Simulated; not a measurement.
Level of theory: DFT PBE, scalar-relativistic, plane waves, PAW. All cells share a 420 eV cutoff and Γ-centred k meshes spaced at most about 0.3 Å⁻¹ (about 0.25 or finer for metals, 2π included). No spin polarisation.

These are static total energies at zero pressure.

Compare these two cells of Sn₂As₃, each relaxed at this level.

A.

```cif
data_structure
_symmetry_space_group_name_H-M 'P-3m1'
_symmetry_Int_Tables_number 164
_cell_length_a 3.8973
_cell_length_b 3.8973
_cell_length_c 9.6855
_cell_angle_alpha 90.000
_cell_angle_beta 90.000
_cell_angle_gamma 120.000
_cell_volume 127.41
loop_
_atom_site_label
_atom_site_type_symbol
_atom_site_symmetry_multiplicity
_atom_site_Wyckoff_symbol
_atom_site_fract_x
_atom_site_fract_y
_atom_site_fract_z
_atom_site_occupancy
Sn1 Sn 2 d 0.66667 0.33333 0.81775 1
As1 As 2 d 0.66667 0.33333 0.42938 1
As2 As 1 a 0.00000 0.00000 0.00000 1
```

B.

```cif
data_structure
_symmetry_space_group_name_H-M 'P6/mmm'
_symmetry_Int_Tables_number 191
_cell_length_a 5.5840
_cell_length_b 5.5840
_cell_length_c 5.4101
_cell_angle_alpha 90.000
_cell_angle_beta 90.000
_cell_angle_gamma 120.000
_cell_volume 146.09
loop_
_atom_site_label
_atom_site_type_symbol
_atom_site_symmetry_multiplicity
_atom_site_Wyckoff_symbol
_atom_site_fract_x
_atom_site_fract_y
_atom_site_fract_z
_atom_site_occupancy
Sn1 Sn 2 c 0.33333 0.66667 0.00000 1
As1 As 3 g 0.50000 0.00000 0.50000 1
```

Question: Which is lower in energy, and by how much?

Answer: A is lower, by 199 meV/atom. A has space group P-3m1 (No. 164), 25.5 Å³/atom and no gap on its mesh; B has space group P6/mmm (No. 191), 29.2 Å³/atom and no gap. Counting As atoms around Sn (those within 1.25 times the shortest such distance or 1.15 times the sum of covalent radii, 1.27 where that leaves under three; a plus sign parts nearer from farther groups; the shortest distance is added where it exceeds 1.18 times the sum of covalent radii), A has Sn 3+3 and B has Sn 6 from 3.1 Å. The denser one is the lower, and pressure would at first widen the difference. Even the lower one lies +0.07 eV/atom against the reference forms of the elements (uncorrected), so neither is stable at this level. Both come from invented guesses. The lowest form computed isn't among them: it has the tetradymite type, space group R-3m (No. 166), 24.2 Å³/atom and lies 47 meV/atom below the best shown.

In P-3m1, P6/mmm an odd number of electrons in the primitive cell allows no gap without spin; a larger cell or a magnetic state could open one. Cells relaxed within their symmetry can be saddle points. Some structure types and database cells were kept out of the candidates from the start, so a known form may be missing.
